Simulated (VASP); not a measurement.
## From an unnamed-code input to VASP: InGaN2 (ordered alloy on wurtzite lattice)

Unnamed-code input

```yaml
crystal:
  lattice:
    - [3.3593858861, 0.0, 0.0]
    - [-1.6796929431, 2.9093135185, 0.0]
    - [0.0, 0.0, 5.5048038194]
  atoms:
    - { symbol: Ga, position: [0.3333333333, 0.6666666667, 0.0024208233] }
    - { symbol: In, position: [0.6666666667, 0.3333333333, 0.5002698714] }
    - { symbol: "N", position: [0.3333333333, 0.6666666667, 0.3516954193] }
    - { symbol: "N", position: [0.6666666667, 0.3333333333, 0.895613886] }
kpoints:
  mp_grid: { grid: [12, 12, 6] }
  band_path:
    path:
      - [0.0, 0.0, 0.0]
      - [0.5, 0.0, 0.0]
      - [0.3333333333, 0.3333333333, 0.0]
      - [0.0, 0.0, 0.5]
      - [0.5, 0.0, 0.5]
      - [0.3333333333, 0.3333333333, 0.5]
    npoints: 1
hamiltonian:
  xc: lda
scf:
  occupations: { method: fixed }
  n_extra_bands: 5
output:
  forces: true
  stress: true
  eigenvalues: true
```

Q: Which VASP files do the same job?

A: 

INCAR

```
NSW = 0
SIGMA = 0.01
LWAVE = .FALSE.
GGA = CA
LCHARG = .FALSE.
LASPH = .TRUE.
NELM = 120
ISIF = 2
PREC = Accurate
IBRION = -1
LREAL = .FALSE.
NBANDS = 26
ENCUT = 520
EDIFF = 1E-7
ISMEAR = 0
```

KPOINTS

```
KPOINTS created by Atomic Simulation Environment
0
Gamma
12 12 6
0 0 0
```

KPOINTS_OPT

```
special points
6
Reciprocal
0.0000000000 0.0000000000 0.0000000000 1
0.5000000000 0.0000000000 0.0000000000 1
0.3333333333 0.3333333333 0.0000000000 1
0.0000000000 0.0000000000 0.5000000000 1
0.5000000000 0.0000000000 0.5000000000 1
0.3333333333 0.3333333333 0.5000000000 1
```

POSCAR

```
Ga In N
 1.0000000000000000
     3.3593858860867658    0.0000000000285588   -0.0000000000000000
    -1.6796929430681158    2.9093135184517567    0.0000000000000000
    -0.0000000000000000    0.0000000000000000    5.5048038194387177
 Ga  In  N
   1   1   2
Cartesian
 -0.0000000000164888  1.9395423456440239  0.0133261572593547
  1.6796929430351384  0.9697711728362913  2.7538874990016295
 -0.0000000000164888  1.9395423456440239  1.9360142877077293
  1.6796929430351384  0.9697711728362913  4.9301787405995245
```

VASP ran with the recommended LDA PAW datasets (36 valence electrons in the cell). Other inputs would serve too.

|  | unnamed code | VASP |
| --- | --- | --- |
| gap between bands v and c | 0.34 eV | 0.35 eV |
| least direct gap | 0.34 eV | 0.35 eV |
| pressure | -5.1 GPa | -4.5 GPa |
| largest force | 0.05 eV/Å | 0.08 eV/Å |

The two codes use different PAW datasets and cutoffs. VASP's cell holds 36 valence electrons and the unnamed code's 36. LDA means the Perdew–Zunger form with relativistic exchange in VASP and the Perdew–Wang form in the unnamed code. The unnamed code's stress includes a Pulay correction; VASP's doesn't.

Run time: the LDA single point behind this (4 atoms in its input) needed 63 s of wall time on one MPI rank of Intel Xeon 6975P-C. Command: `mpirun -np 1 vasp_std`. The host was shared with other jobs, which can slow a run.
